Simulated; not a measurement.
## Structure search for SiPdRu5

All numbers below come from an electronic-structure code, DFT PBE, scalar-relativistic, plane waves, PAW. All cells share a 420 eV cutoff and Γ-centred k meshes spaced at most about 0.3 Å⁻¹ (about 0.25 or finer for metals, 2π included). No spin polarisation.

Energies over the elements count from the elements' standard structures at the same level, with no fitted energy shifts.

Temperature and zero-point effects are left out. Larger cells and other orderings weren't all tried, so the list isn't exhaustive.

Invented guesses were relaxed alike, and ends that match in structure were merged. ΔE counts from the first row. Coordination counts Pd or Ru atoms around Si (for each partner element, those within 1.25 times its shortest distance or 1.15 times the sum of covalent radii, where it is the nearest in units of that sum or under 1.3; a plus sign parts groups by distance over the sum of covalent radii). The ends were matched against large subsets of the Crystallography Open Database and the Materials Project, so a missing match doesn't prove that a structure is unreported.

```csv
#,reached from,type and space group,atoms,Å³/atom,coordination,ΔE (meV/atom),gap on mesh (eV),in databases
1,YbIn5Ir type (P4/mmm),P4/mmm (No. 123),7,14.4,Si 8+2,0,0.00,no match
2,HgAsPd5 type (P4/mmm),P4/mmm (No. 123),7,14.4,Si 8,84,0.00,no match
3,a cell proposed by chemical analogy,P4/mmm (No. 123),7,14.9,Si 12,213,0.00,no match
```

The lowest: Space group P4/mmm (No. 123), tetragonal, a = 3.952 Å, c = 6.459 Å. Around Si lie 8 Ru at 2.42 Å and 2 Pd at 3.23 Å; around Ru on a site of symmetry 4/mmm lie 8 Ru at 2.70 Å and 4 Pd at 2.79 Å; around Ru on a site of symmetry 2mm lie 2 Si at 2.42 Å, 2 Pd at 2.70 Å and 7 Ru at 2.70–2.79 Å; Pd is surrounded by 12 Ru at 2.70–2.79 Å and 2 Si at 3.23 Å. Its energy over the elements is +0.08 eV/atom. It can't be a ground state, since the elements alone are lower. An observed structure of this formula, if there is one, may be missing.

```yaml
crystal:
  lattice:
    - [3.95235, 0.00000, 0.00000]
    - [0.00000, 3.95235, 0.00000]
    - [0.00000, 0.00000, 6.45923]
  atoms:
    - { symbol: Si, position: [0.00000, 0.00000, 0.50000] }
    - { symbol: Ru, position: [0.50000, 0.50000, 0.00000] }
    - { symbol: Ru, position: [0.50000, 0.00000, 0.28455] }
    - { symbol: Ru, position: [0.00000, 0.50000, 0.28455] }
    - { symbol: Ru, position: [0.50000, 0.00000, 0.71545] }
    - { symbol: Ru, position: [0.00000, 0.50000, 0.71545] }
    - { symbol: Pd, position: [0.00000, 0.00000, 0.00000] }
```

The second: Space group P4/mmm (No. 123), tetragonal, a = 3.945 Å, c = 6.499 Å. Si is surrounded by 8 Ru at 2.41 Å and 2 Ru at 3.25 Å; Ru on a site of symmetry 4/mmm is surrounded by 8 Ru at 2.71 Å, 4 Pd at 2.79 Å and 2 Si at 3.25 Å; Ru on a site of symmetry 2mm is surrounded by 2 Si at 2.41 Å, 2 Pd at 2.71 Å and 7 Ru at 2.71–2.79 Å; Pd has 12 Ru at 2.71–2.79 Å. Counting Pd or Ru atoms around Si, the first has Si 8+2 and the second has Si 8. Cells relaxed within their symmetry can be saddle points.

```xyz
7
Lattice="3.9447 0.0000 0.0000 0.0000 3.9447 0.0000 0.0000 0.0000 6.4985" Properties=species:S:1:pos:R:3 pbc="T T T"
Si    0.0000    0.0000    3.2493
Ru    0.0000    0.0000    0.0000
Ru    1.9724    0.0000    4.6416
Ru    0.0000    1.9724    4.6416
Ru    1.9724    0.0000    1.8569
Ru    0.0000    1.9724    1.8569
Pd    1.9724    1.9724    0.0000
```

Some structure types and database cells were kept out of the candidates from the start, so a known form may be missing.
